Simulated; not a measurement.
All numbers below come from DFT PBE, scalar-relativistic, plane waves, PAW. Cutoff 420 eV, Γ-centred meshes of about 0.25 Å⁻¹ or finer for metals and 0.3 Å⁻¹ for insulators (2π included), Gaussian smearing. No spin polarisation.

All energies are static (0 K, no zero-point motion).

Compare these two cells of MgGa2O2, each relaxed at this level.

A.

```
Mg Ga O
1.0
     3.33118    0.00000    0.00000
    -1.66559    2.88488    0.00000
     0.00000    0.00000    7.29554
Mg Ga O
1 2 2
Direct
  0.00000 0.00000 0.00000
  0.33333 0.66667 0.61069
  0.66667 0.33333 0.38931
  0.33333 0.66667 0.85813
  0.66667 0.33333 0.14187
```

B.

```
Mg Ga O
1.0
    -1.44457    3.49524    5.16026
     1.44457   -3.49524    5.16026
     1.44457    3.49524   -5.16026
Mg Ga O
1 2 2
Direct
  0.00000 0.00000 0.00000
  0.28412 0.28412 0.00000
  0.71588 0.71588 0.00000
  0.13650 0.63650 0.50000
  0.86350 0.36350 0.50000
```

Question: Which form is favoured at zero pressure, and by what margin per atom?

Answer: A is lower, by 251 meV/atom. A has space group P-3m1 (No. 164), 14.0 Å³/atom and no gap on its mesh; B has space group Immm (No. 71), 20.8 Å³/atom and a gap of 0.59 eV. Counting O atoms around Ga and Mg (those within 1.25 times the shortest such distance or 1.15 times the sum of covalent radii), A has Mg 6, Ga 1 and B has Mg 4, Ga 2. In A, Mg has 6 O at 2.18 Å; around Ga lies 1 O at 1.81 Å; around O lie 1 Ga at 1.81 Å and 3 Mg at 2.18 Å. In B, around Mg lie 4 O at 2.02 Å; around Ga lie 2 O at 2.10 Å; around O lie 2 Mg at 2.02 Å and 2 Ga at 2.10 Å. Both come from trial cells of a structure search.

Weakly bound directions are ill-defined at this level, which has no dispersion term (Immm), and this can change margins and order among such cells. Kohn–Sham gaps at this level usually fall short of measured ones. Trial moments fell under 0.15 μB along the way in P-3m1; another start might hold them. A has imaginary phonons (to 86i cm⁻¹), so it is a saddle point at this level. A kick in its own cell came back all the same. Other cells relaxed within their symmetry can be saddle points.

Wall-clock times, where recorded: PBE single point (2 runs, 5 atoms), 18 s each on one thread; PBE cell relaxation (2 runs, 5 atoms), 66 s to 2 min each on one thread; PBE phonon run, 19 min on 3 threads. They ran on Arm Neoverse V2. Launch command of the longest: `dft run input.yaml --threads 3 --pin off --max-ram 7680MiB --backend cpu --events-out ev --progress --plain --runs-dir out`. The times give a sense of scale, and aren't a controlled comparison. The hosts were shared with other jobs. The program was a development build.
